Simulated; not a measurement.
## Energy, volume and coordination in Al2Cl

Theory: DFT PBE, scalar-relativistic, plane waves, PAW. Settings: cutoff 420 eV, Γ-centred meshes spaced at most about 0.3 Å⁻¹, and about 0.25 Å⁻¹ or finer for metals (2π included), Gaussian smearing. No spin polarisation.

Temperature and zero-point effects are left out. Rows are sorted by volume; energies count from the lowest form computed. Coordination counts Cl atoms around Al (those within 1.25 times the shortest such distance or 1.15 times the sum of covalent radii; the shortest distance is added where it is long for a bond; a slash parts the counts of unlike sites). The table shows 5 of 10 forms computed.

| row | form | source | atoms | coordination | V (Å³/atom) | gap on mesh (eV) | ΔE (meV/atom) |
| --- | --- | --- | --- | --- | --- | --- | --- |
| 1 | R-3m | invented | 3 | Al 3 from 2.8 Å | 18.5 | 0 | ? |
| 2 | anti-cadmium iodide type, P-3m1 | invented | 3 | Al 3 from 2.8 Å | 18.5 | 0 | 150 |
| 3 | P4/nmm | invented | 6 | Al 1 from 3.5 Å/4 from 2.7 Å | 20.1 | 0 | 0 |
| 4 | P4/mmm | invented | 3 | Al 4 from 3.0 Å | 21.6 | 0 | 416 |
| 5 | P4_2/nmc | invented | 6 | Al 2 from 2.7 Å | 21.7 | 0 | 125 |

The cell of row 1:

```cif
data_structure
_symmetry_space_group_name_H-M 'R-3m:H'
_symmetry_Int_Tables_number 166
_cell_length_a 3.0939
_cell_length_b 3.0939
_cell_length_c 20.0677
_cell_angle_alpha 90.000
_cell_angle_beta 90.000
_cell_angle_gamma 120.000
_cell_volume 166.36
loop_
_atom_site_label
_atom_site_type_symbol
_atom_site_symmetry_multiplicity
_atom_site_Wyckoff_symbol
_atom_site_fract_x
_atom_site_fract_y
_atom_site_fract_z
_atom_site_occupancy
Al1 Al 6 c 0.00000 0.00000 0.77432 1
Cl1 Cl 3 a 0.00000 0.00000 0.00000 1
```

Q: How far above the lowest form does the open row lie?

A: 167 meV/atom, which puts it above row 2 and below row 4. Counting Cl atoms around Al, row 1 has Al 3 from 2.8 Å and the lowest form (row 3) has Al 1 from 3.5 Å/4 from 2.7 Å.

An observed structure of this formula, if there is one, may be missing.

The k mesh leaves some 4 meV/atom of noise in the energy of each metallic cell. No dispersion correction is applied, so the spacing and binding between layers, chains or molecules are poorly described (P4/nmm), and this can change margins and order among such cells. In P-3m1, R-3m, P4/mmm an odd number of electrons in the primitive cell allows no gap without spin; a larger cell or a magnetic state could open one. Cells relaxed within their symmetry can be saddle points. Some structure types and database cells were kept out of the candidates from the start, so a known form may be missing.

The lowest form, P4/nmm, is the only one listed with clearly unlike aluminium sites: one has four chlorine neighbours, while the other has no chlorine within bonding distance. This suggests a partial separation into chloride-like and metal-like regions, which lets chlorine take up charge while the remaining aluminium valence electrons stay in Al–Al bonding. The zero gaps of P4/nmm and P4_2/nmc, where the electron count doesn't force metallicity, fit this picture.

Neither density nor the number of chlorine neighbours orders the energies: the two densest forms lie well above P4/nmm, and P4/mmm is highest despite four chlorine neighbours per aluminium. Its Al–Cl contacts of 3.0 Å are long even for bridging chloride, so weak ionic attraction probably contributes. R-3m and P-3m1 share the same local coordination and volume, and their small separation mainly reflects stacking.

Aluminium subchlorides tend to disproportionate into the metal and the trichloride, and a ranking at fixed composition doesn't show that any of these forms would resist this.
